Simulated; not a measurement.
# AlN: a single-point run

The task is a single-point run on AlN. The structure is shown as the input types it.

Computed with an electronic-structure code (density functional or hybrid calculation with the settings of its input, plane waves (as first typed), unless a step's input says otherwise).

2 further runs of the same task are left out: 2 that didn't finish.

## (1) Starting point

Symmetry: F-43m, No. 216, cubic system. Conventional cell: a = 4.370 Å, b = 4.370 Å, c = 4.370 Å, α = 90.00°, β = 90.00°, γ = 90.00°. Al (site symmetry -43m) is surrounded by 4 N at 1.89 Å. N (site symmetry -43m) has 4 Al at 1.89 Å as nearest neighbours.

As a file:

```cif
data_structure
_symmetry_space_group_name_H-M 'F-43m'
_symmetry_Int_Tables_number 216
_cell_length_a 4.3698
_cell_length_b 4.3698
_cell_length_c 4.3698
_cell_angle_alpha 90.000
_cell_angle_beta 90.000
_cell_angle_gamma 90.000
_cell_volume 83.44
loop_
_atom_site_label
_atom_site_type_symbol
_atom_site_symmetry_multiplicity
_atom_site_Wyckoff_symbol
_atom_site_fract_x
_atom_site_fract_y
_atom_site_fract_z
_atom_site_occupancy
Al1 Al 4 a 0.00000 0.00000 0.00000 1
N1 N 4 d 0.25000 0.25000 0.75000 1
```

## (2) Running it

input.yaml

```yaml
crystal:
  lattice:
    - [0.0, 2.1848764127, 2.1848764127]
    - [2.1848764127, 0.0, 2.1848764127]
    - [2.1848764127, 2.1848764127, 0.0]
  atoms:
    - { symbol: Al, position: [0.0, 0.0, 0.0] }
    - { symbol: "N", position: [0.25, 0.25, 0.25] }
kpoints:
  mp_grid: { grid: [8, 8, 8] }
hamiltonian:
  xc: r2scan
scf:
  occupations: { method: methfessel_paxton, width: 1.5 }
  n_extra_bands: 4
output:
  forces: true
  stress: true
  eigenvalues: true
```

The run is started by

```console
$ dft run input.yaml --threads 4 --pin off --max-ram 3686MiB --backend cpu --events-out ev --progress --plain --runs-dir out
```

**Question.** How will this run end, and is anything wrong with its input?

The program finished normally. Convergence says nothing about whether the input makes sense.

The suspect setting: scf.occupations.method is methfessel_paxton; scf.occupations.width is 1.5. Occupations are smeared over electronvolts, wider than many features of the bands.

Run again and compare: delete scf.occupations.width (the default then holds) and set scf.occupations.method to fixed.

Cost: of two timed runs behind this (inputs of 2 atoms), the shorter took 0.78 s of wall time and the longer 0.89 s, on 4 threads (processor not recorded). Of these: r2SCAN single point, 0.89 s. The program was a development build.
